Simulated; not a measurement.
Method: DFT PBE, scalar-relativistic, plane waves, PAW. Cutoff 420 eV, Γ-centred meshes of about 0.25 Å⁻¹ or finer for metals and 0.3 Å⁻¹ for insulators (2π included), Gaussian smearing. No spin polarisation.

Relaxed structures of Zr₃TiB₄, with energies over the first row. Coordination counts B atoms around Ti and Zr (those within 1.25 times the shortest such distance or 1.15 times the sum of covalent radii, 1.27 where that leaves under three; a plus sign parts nearer from farther groups; the shortest distance is added where it exceeds 1.18 times the sum of covalent radii; a slash parts the counts of unlike sites).

| # | form | sites | V (Å³/atom) | coordination | ΔE (meV/atom) |
| --- | --- | --- | --- | --- | --- |
| 1 | P-6m2 | Zr 1e, 2i; Ti 1b; B 2g, 2h | 13.1 | Zr 6/12, Ti 8+12 from 4.2 Å | 0 |
| 2 | Pm | Zr 1b, 1b, 1a; Ti 1a; B 1a, 1b, 1b, 1a | 12.9 | Zr 6+1/7, Ti 6 | 22 |
| 3 | Pmm2 | Zr 1c, 1b, 1d; Ti 1a; B 1b, 1d, 1a, 1c | 12.8 | Zr 6+1/7, Ti 6+1 | 22 |

A further structure, relaxed alike:

```
Zr Ti B
1.0
     3.12442    0.00000    0.00000
    -1.56221    2.70583    0.00000
     0.00000    0.00000   12.25597
Zr Ti B
3 1 4
Direct
  0.00000 0.00000 0.72739
  0.00000 0.00000 0.27261
  0.33333 0.66667 0.50000
  0.00000 0.00000 0.00000
  0.33333 0.66667 0.87027
  0.66667 0.33333 0.86999
  0.33333 0.66667 0.12973
  0.66667 0.33333 0.13001
```

Problem. Where does it fall in the ranking, and at what energy?

Solution. It is the lowest, 21 meV/atom below row 1, with space group P-6m2 (No. 187) and 13.0 Å³/atom. Counting B atoms around Ti and Zr, this cell has Zr 6/8+12 from 4.5 Å, Ti 12 and row 1 has Zr 6/12, Ti 8+12 from 4.2 Å. This cell and row 1 both hold B–B nets. Zr on a site of symmetry 3m is surrounded by 6 B at 2.51 Å, 6 Zr at 3.12 Å, 3 Zr at 3.32 Å and 1 Ti at 3.34 Å; around Zr on a site of symmetry -6m2 lie 6 Zr at 3.12 Å and 6 Zr at 3.32 Å; Ti is surrounded by 12 B at 2.40–2.41 Å, 6 Ti at 3.12 Å and 2 Zr at 3.34 Å; B on its first site is surrounded by 3 B at 1.80 Å, 3 Ti at 2.40 Å and 3 Zr at 2.51 Å; 1 more site not described.

The k mesh leaves some 4 meV/atom of noise in the energy of each metallic cell. A magnetic state wasn't ruled out in cells without spin, among them Pmm2. Trial moments fell under 0.15 μB along the way in P-6m2, Pm and Pmm2; another start might hold them. With atoms moved at random, row 1, row 2 and the further cell came back. Row 3 had no clear such test and can be a saddle point. Some structure types and database cells were kept out of the candidates from the start, so a known form may be missing.

Wall-clock times, where recorded: PBE single point (4 runs, 8 atoms), 16 to 49 s each on one thread; PBE cell relaxation (4 runs, 8 atoms), 56 s to 3.3 min each on one thread; PBE phonon run, 12 min on 3 threads. They ran on Intel Xeon Platinum 8488C (Sapphire Rapids). Launch command of the longest: `dft run input.yaml --threads 3 --pin off --max-ram 7680MiB --backend cpu --events-out ev --progress --plain --runs-dir out`. The times give a sense of scale, and aren't a controlled comparison. The hosts were shared, so the times are rough. The program was a development build.
